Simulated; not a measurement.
input.yaml

```yaml
crystal:
  lattice:
    - [-1.8098251363, 1.8098166173, 1.2504008861]
    - [1.8098166173, -1.8098251363, 1.2504008861]
    - [2.9754450278, 2.9754450278, -1.2504164885]
  atoms:
    - { symbol: Cr, position: [0.9999952104, 4.7896e-06, 1.0] }
    - { symbol: Cr, position: [0.7500047896, 0.2499952104, 0.5] }
hamiltonian:
  xc: rpbe
  pseudopotentials:
    kind: paw
    paw:
      Cr: "pseudopotentials/Cr.paw"
basis:
  ecutwfc: 420
  fft_grid_basis: typed
kpoints:
  mp_grid: { grid: [17, 17, 9], shift: [0, 0, 0] }
magnetization:
  spin_polarized: false
scf:
  occupations: { method: fermi_dirac, width: 0.1 }
  lower_state_search: "off"
output:
  stress: true
  write_density: true
  write_potential: true
  elf: true
  volumetric_format: npy
```

Terminal output

```
Warning: 4 symmetry operations that the atoms keep within the bar at which the run's group was sought (crystal.symmetry.tolerance 1.0e-5, or twice it) were not taken beside the 4 unitary ones that the detection took (of a slab, those that keep its plane). If the more symmetric cell is meant, write the vectors of crystal.lattice to more decimals, or, with the positions in fractional coordinates, give it by lengths and angles (which lays the cell in the standard orientation, to which the deck's other Cartesian keys then refer), with the lengths that are meant to be equal typed equal, the angles likewise, and each angle that the symmetry fixes typed at its exact value (of a frozen-density pass: in the run whose state it reads). The detection then takes those 4 too, where the atoms keep them as a group. The lattice (crystal.lattice as typed, or as saved on a frozen-density pass laid at its state's geometry) misses each of them by more than the tolerance, the farthest off changing a squared length by the fraction 1.7e-5. The run does not impose them: its cell is that one, or, where this deck is also told that its lattice was moved onto its group, that cell laid onto the operations that were taken. If the cell is strained on purpose, what lies past the tolerance is rightly left out.
Engine: dft, aarch64-unknown-linux-gnu
Pseudopotentials: kind: paw
Pseudopotential: Cr, paw, valence charge 14, recommended cutoff 420 eV (normal) 
Functional definition: RPBE
  parameter kappa = 0.804
  parameter beta = 0.06672455060314922
  exchange = rpbe_x(kappa = kappa, mu = beta*pi^2/3)
  correlation = pbe_c(beta = beta)
Crystal: 2 atoms, lattice volume = 26.934 Å³
Basis set: ecut = 420 eV, 535 PW (Γ)
Bands: 18, of which v1, the nominal top of the filled ones, is band 14 counted from 1 (13 counted from 0)
Symmetry: 4 space group operations
Space group: C2/c (ITA 15), of the structure as read, at distance tolerance 3.0e-5 Å
k-points: 693 of 2601
Non-local potential: Cr, projectors of the file, l = 0: 3, l = 1: 2, l = 2: 3, l = 3: 1
PAW form: soft (Blöchl's): semilocal exchange-correlation on the pseudo side does not see the compensation charge
PAW frozen core: Cr, regenerated for the run's functional, and the local potential with it (the file was generated under x = pbe(κ = 0.804, μ = 0.2195149727645171), c = pbe(β = 0.06672455060314922))
PAW one-centre angular grid: Cr, 590 points (default); XC on 64 Gauss nodes
Initial density: superposition of atomic densities (neutral atoms: chi_scale 0, normalization atom), corrected by the library's trained network
Initial wavefunctions: pseudopotential atomic-orbital guess
Functional: x = rpbe, c = pbe(β = 0.06672455060314922)
SCF iter   1: F=—  HF=-6763.895854 eV  |F-HF|=—  |Δ(HF+E_count)|=         —  Δρ=5.66e-3  dr2=2.21e-3  ethr=1.77e-3  ⟨swp⟩=4.2  Hψ=95981  notcnv=0
automatic band count: the SCF goes on with 22 bands, as 18 were too few: the levels above may hold too much charge
SCF iter   2: F=—  HF=-6763.896875 eV  |F-HF|=—  |Δ(HF+E_count)|=   1.02e-3  Δρ=3.09e-3  dr2=6.07e-4  ethr=7.89e-6  ⟨swp⟩=1.0  Hψ=20790  notcnv=0
SCF iter   3: F=—  HF=-6763.897406 eV  |F-HF|=—  |Δ(HF+E_count)|=   5.31e-4  Δρ=4.13e-4  dr2=1.80e-5  ethr=2.17e-6  ⟨swp⟩=1.0  Hψ=15252  notcnv=0
SCF iter   4: F=—  HF=-6763.897405 eV  |F-HF|=—  |Δ(HF+E_count)|=   1.01e-6  Δρ=4.83e-5  dr2=2.80e-7  ethr=6.43e-8  ⟨swp⟩=2.5  Hψ=23400  notcnv=0
iter 5 did not close the SCF: its close was put off for the readings that it lacked (scf_convergence_deferred on its scf_iter line)
SCF iter   5: F=-6763.897405 eV  HF=-6763.897405 eV  |F-HF|=2.96e-9  |Δ(HF+E_count)|=   2.95e-7  Δρ=1.10e-5  dr2=1.12e-8  ethr=9.98e-10  ⟨swp⟩=2.4  Hψ=22663  notcnv=0
SCF iter   6: F=-6763.897405 eV  HF=-6763.897405 eV  |F-HF|=1.65e-9  |Δ(HF+E_count)|=   7.94e-9  Δρ=4.00e-6  dr2=2.64e-9  ethr=3.99e-11  ⟨swp⟩=4.0  Hψ=68072  notcnv=0
SCF 1 converged in 6 iterations: F = -6763.897405 eV  dr2 = 2.64e-9
SCF converged after 6 iterations
Free energy (F): -6763.897405 eV
Harris-Foulkes:  -6763.897405 eV  (|F-HF|=1.65e-9)
Internal energy: -6763.829917 eV  (E = F + TS)
E sigma→0 (E₀):  -6763.863661 eV
Entropy (-TS):   -0.067488 eV (-33.744 meV/atom)
Fermi energy:    16.190798 eV
--- Per-component energies (eV) ---
  E_band       = -372.699182
  E_kinetic    = 679.891706
  E_local      = -2629.831593  (includes V_loc(G=0)·N_el)
  E_nonlocal   = 154.210104
  E_hartree    = 1126.272727
  E_xc         = -277.900244
  E_vxc        = -353.732344  (∫ρ·V_xc dr)
  E_paw        = -2397.488939  (= ΣΔE_a)
  E_vpaw       = -475.786465  (= ΣTr[D̂ρ^β])
  E_aug_tail   = 0.000684  (compensation charges beyond the density's cutoff)
  E_ewald      = -3418.882810
  E_core_change = -0.101553  (= ΣΔE_core)
  E_smearing   = -0.067488  (= −TS)
  E_closure    = -0.000000  (closes the sum)
  Σ components = -6763.897405   (vs F -6763.897405, Δ=0.00e0)
--- Stress (GPa, compression-positive) ---
      -20.529250      -0.523926       0.001299
       -0.523926     -20.529250       0.001299
        0.001299       0.001299     -20.133118
  P = ⅓ Tr σ = -20.3972 GPa (-203.972 kbar)
--- Band table (eV; the first three rows and the last of 693) ---
  k-point 0: bands = ["-55.6319", "-55.4991", "-27.1197", "-26.7730", "-26.6018", "-26.5333", "-26.5298", "-26.4629", "9.0186", "12.6891", "14.7660", "14.9360", "15.5914", "16.5893", "16.8399", "16.8480", "17.2583", "17.5034", "17.5370", "18.3918", "24.7167", "31.2732"]
  k-point 1: bands = ["-55.6280", "-55.5031", "-27.1004", "-26.7690", "-26.6104", "-26.5298", "-26.5288", "-26.4833", "9.1397", "12.6615", "14.7686", "14.9177", "15.6372", "16.4720", "16.7903", "16.9070", "16.9919", "17.4376", "17.5678", "18.3612", "25.2631", "31.4530"]
  k-point 2: bands = ["-55.6165", "-55.5148", "-27.0448", "-26.7571", "-26.6312", "-26.5418", "-26.5262", "-26.5236", "9.4947", "12.5283", "14.7941", "14.8760", "15.7730", "16.1447", "16.2096", "16.9728", "16.9994", "17.2457", "17.6540", "18.2833", "26.6402", "31.9591"]
  k-point 692: bands = ["-55.5363", "-55.5341", "-27.0921", "-27.0871", "-26.6096", "-26.5995", "-26.5641", "-26.5622", "12.5816", "12.6386", "14.1737", "14.1807", "16.4443", "16.4790", "17.3436", "17.3485", "18.0127", "18.0274", "18.2980", "18.5092", "24.0151", "24.2281"]
```

Cost: the RPBE equation of state behind this (2 atoms in its input) needed 34 s (wall time) on 2 threads (processor not recorded). The program was a development build.
